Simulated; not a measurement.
**Two states of Sr₂CoReO₆**

```
CELL_PARAMETERS angstrom
-0.04103 5.55037 -0.00531
5.49278 -0.04103 0.05958
2.68330 2.75846 -3.91517
ATOMIC_POSITIONS crystal
O 0.24983 0.28002 0.99430
O 0.29335 0.76792 0.98814
O 0.79182 0.73335 0.97765
O 0.64275 0.20536 0.05880
Co 0.96877 0.99654 0.00255
Re 0.52352 0.50560 0.97790
Sr 0.74900 0.25613 0.46183
Sr 0.20577 0.73238 0.53656
O 0.25628 0.28403 0.46245
O 0.72486 0.73136 0.52380
```

Level: PBE, with U_eff = 1.44 eV on Co d (all-electron-ortho-atomic projectors); 420 eV; 4×4×5 (shifted by 0, 0.5, 0.5 steps) mesh; fermi-dirac occupations (width 0.1 eV); the program, fixed geometry.

State A: Co5 up (collinear spin). State B: no moments (no spin polarisation).

Question: Which state is lower, and how do they differ?

Answer: State A is lower by 116.3 meV an atom at zero smearing; in free energy at this smearing B lies +109.4 meV an atom from A.

```json
{"state": "A", "free energy (meV/atom)": "0.0", "largest moment in a small sphere (μB)": "2.05", "net moment (μB/cell)": "2.09", "gap on mesh (eV)": "0.12", "pressure (GPa)": "15.2", "largest force (eV/Å)": "6.70"}
{"state": "B", "free energy (meV/atom)": "109.4", "largest moment in a small sphere (μB)": "0.00", "net moment (μB/cell)": "0.00", "gap on mesh (eV)": "metal", "pressure (GPa)": "12.8", "largest force (eV/Å)": "6.77"}
```

Origin: a strained cell with displaced atoms, so it need not be a known compound. Caveats: another magnetic order, which this cell may not hold, can open a gap; the k mesh is coarse if the cell is a metal; atoms or cell far from equilibrium; the gap is not wide against the smearing.

Run times: of two timed runs behind this (inputs of 10 atoms), the shorter took 31 s of wall time and the longer 71 s, on 2 threads (processor not recorded). The program was a development build.
